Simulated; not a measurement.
## B₃As₅ under compression: one row to predict

It was reached by relaxing an invented guess, and it needn't be the stable form of this composition.

The calculation used DFT PBE, scalar-relativistic, plane waves, PAW. Plane waves to 420 eV, a 12×12×4 mesh through Γ for the 8-atom cell and 0.10 eV Gaussian smearing; no spin polarisation.

```cif
data_structure
_symmetry_space_group_name_H-M 'P 1'
_symmetry_Int_Tables_number 1
_cell_length_a 3.4536
_cell_length_b 3.4536
_cell_length_c 12.3794
_cell_angle_alpha 90.000
_cell_angle_beta 90.000
_cell_angle_gamma 120.000
_cell_volume 127.87
loop_
_atom_site_label
_atom_site_type_symbol
_atom_site_fract_x
_atom_site_fract_y
_atom_site_fract_z
_atom_site_occupancy
B1 B 0.00000 0.00000 0.47900 1
B2 B 0.33333 0.66667 0.03154 1
B3 B 0.66667 0.33333 0.25539 1
As1 As 0.66667 0.33333 0.42439 1
As2 As 0.00000 0.00000 0.97517 1
As3 As 0.33333 0.66667 0.20038 1
As4 As 0.00000 0.00000 0.64860 1
As5 As 0.33333 0.66667 0.76704 1
```

The cell was set to several volumes, with shape and atoms relaxed at each where symmetry leaves them free. Pressure is positive in compression, and energies count from the lowest row. No row has a gap on its mesh.

```
row  V (Å³/atom)  P (GPa)  ΔE (meV/atom)
  1       14.066    15.51           81.1
  2       14.546    10.50           42.5
  3       15.025        ?              ?
  4       15.505     2.86            4.1
  5       15.984     0.00            0.0
  6       16.464    -2.33            3.6
  7       16.943    -4.21           13.5
  8       17.583    -5.81           34.0
```

Question: Find B = −V·ΔP/ΔV from rows 4 and 6 and from rows 1 and 2, and from the two its slope B′ and its value B0 at zero pressure.

Answer: Rows 4 and 6 give −(15.505 + 16.464)/2 × (-2.33 − (2.86))/(16.464 − 15.505) = 86.5 GPa at a mean pressure of 0.26 GPa. Rows 1 and 2 give −(14.066 + 14.546)/2 × (10.50 − (15.51))/(14.546 − 14.066) = 149.3 GPa at a mean pressure of 13.00 GPa. So B′ = (149.3 − 86.5)/(13.00 − (0.26)) = 4.93 and B0 = 86.5 − 4.93 × (0.26) = 85.2 GPa. A third-order Birch–Murnaghan fit to all the energies gives B0 = 84.6 GPa and B′ = 5.7.

Question: Estimate the pressure and energy of row 3.

Answer: From row 5, V0 = 15.984 × (1 + (0.00)/85.2) = 15.984 Å³/atom. Murnaghan's form P = (B0/B′)·[(V0/V)^B′ − 1] gives (85.2/4.93) × [(15.984/15.025)^4.93 − 1] = 6.16 GPa; the computed pressure is 6.33 GPa, so the estimate is off by -0.17 GPa. The work of compression from row 4, with the mean of the two pressures, gives ΔE = 4.1 + (6.16 + 2.86)/2 × (15.505 − 15.025)/160.2 × 1000 = 17.6 meV/atom (1 eV/Å³ = 160.2 GPa); the computed value is 17.6 meV/atom.

Weakly bound directions are ill-defined at this level, which has no dispersion term. All volumes keep the k mesh of the relaxed cell. A later test with randomly moved atoms came back to the same energy, though modes that don't fit the test's cell weren't probed.

Wall times with 8 atoms in the input, where recorded: PBE cell relaxation (2 runs), 20 s to 2.4 min each; PBE fixed-volume relaxation (7 runs), 1.8 to 2.6 min each. They ran on one thread of Intel Xeon 6975P-C (Granite Rapids). Launch command: `dft run input.yaml --threads 1 --pin off --max-ram 2560MiB --backend cpu --events-out ev --progress --plain --runs-dir out`. The times give a sense of scale, and aren't a controlled comparison. The hosts were shared, and the program was a development build.
